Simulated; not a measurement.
## Ga started on a Si site in α-quartz SiO2, 72 atoms, charge 0

All numbers come from an electronic-structure code (PAW, plane waves, no spin–orbit coupling) at the single k point (¼, ¼, ¼) without its symmetry partners. The atoms were relaxed with PBEsol in a fixed cell; other functionals are single points on those atoms unless said otherwise. The valence top and gap of the host come from its small cell on a dense mesh, with the band extrema sought between the mesh points, lined up by the mean potential, PBEsol gap 5.72 eV, HSE06 gap 7.67 eV.

Cell: a = 9.902 Å, b = 9.902 Å, c = 10.886 Å, α = 90.00°, β = 90.00°, γ = 120.00°.

Nearest atoms after relaxation, from the placed atom (for vacancies from the middle of the vacant sites): O at 1.81 Å, O at 1.81 Å, O at 1.82 Å, O at 1.82 Å, Si at 3.14 Å, Si at 3.14 Å, Si at 3.15 Å, Si at 3.15 Å.

Chemical potentials μ are those of reference phases of the elements at zero temperature by the same functional (the usual solids, diamond for C, grey Sn, and the molecules H2, N2, O2, F2, Cl2, Br2 and S8).

| functional | E(defect) − E(host) − Σ nμ + q·E_VBM (eV) | monopole (eV) | alignment (eV) | formation energy at E_F = VBM (eV) | moment (μB) | wall time, shared host |
| --- | --- | --- | --- | --- | --- | --- |
| PBEsol | 5.88 | 0.00 | 0.00 | 5.88 | 1.0 | 2.3 min on 7 threads of Neoverse-V2 (relaxation) |
| HSE06 | 6.76 | 0.00 | 0.00 | 6.76 | 1.0 | 16 min on 7 threads of Neoverse-V2 |

HSE06 one-electron levels near the gap (the ten most localised at most), from the host's valence top:

```tsv
level (eV)	spin	filling	atoms sharing it	element of the atom with most weight
-0.30	down	1.00	30.6	spread
-0.26	down	1.00	34.7	spread
-0.22	down	1.00	32.6	spread
-0.12	down	1.00	33.3	spread
-0.11	up	1.00	29.7	spread
-0.09	up	1.00	32.5	spread
0.11	down	1.00	10.0	O
0.21	down	1.00	11.5	O
0.29	down	1.00	6.8	O
0.82	down	0.00	7.0	O
```

The charge may sit partly in a band of the host, at the cell's one k point and not at the band edge; then the formation energy is too high and the charge correction doesn't apply as it stands.

PBEsol tends to spread a hole over several anions where a hybrid would trap it on one, and single points on PBEsol atoms lack that distortion.

All elements are taken at their own reference at once; growth conditions shift these energies, within the limits that competing phases set.

One k point and a cell of this size can leave errors of several tenths of an eV in such numbers.
